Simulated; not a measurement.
A crystal relaxed with r2SCAN in a PAW code has space group Fm-3m (No. 225) and a = 7.786 Å.

| atom | site | x | y | z |
| --- | --- | --- | --- | --- |
| Xx | 4a | 0.0000 | 0.0000 | 0.0000 |
| I | 4b | 0.5000 | 0.0000 | 0.0000 |

The r2SCAN gap is direct at Γ: 4.48 eV. With HSE06 the gap is 4.89 eV and direct, at Γ. Meshes: r2SCAN 6×6×6, HSE06 4×4×4. r2SCAN's ε∞ is 2.6 in all directions.

Question: Which element is Xx?
A. H
B. Rb
C. Li
D. Cs

Answer: D. Xx is Cs: rocksalt CsI. Around Cs lie 6 I at 3.89 Å; around I lie 6 Cs at 3.89 Å.

The calculation is spin-unpolarised, and the structure need not be a phase that has been made.

Spin-orbit coupling is left out, which matters wherever the heavy atoms make up the band edges.

The meshes of the hybrids are coarse, so their gaps aren't converged to the digits shown.

Timing: 8 timed runs behind this (inputs of 2 atoms) took 1.4 to 52 s of wall time each (median 7.4 s), on 2 threads (processor not recorded). Among them: r2SCAN single point, 4 s; HSE06 single point, 52 s. This isn't a like-for-like benchmark. The program was a development build.
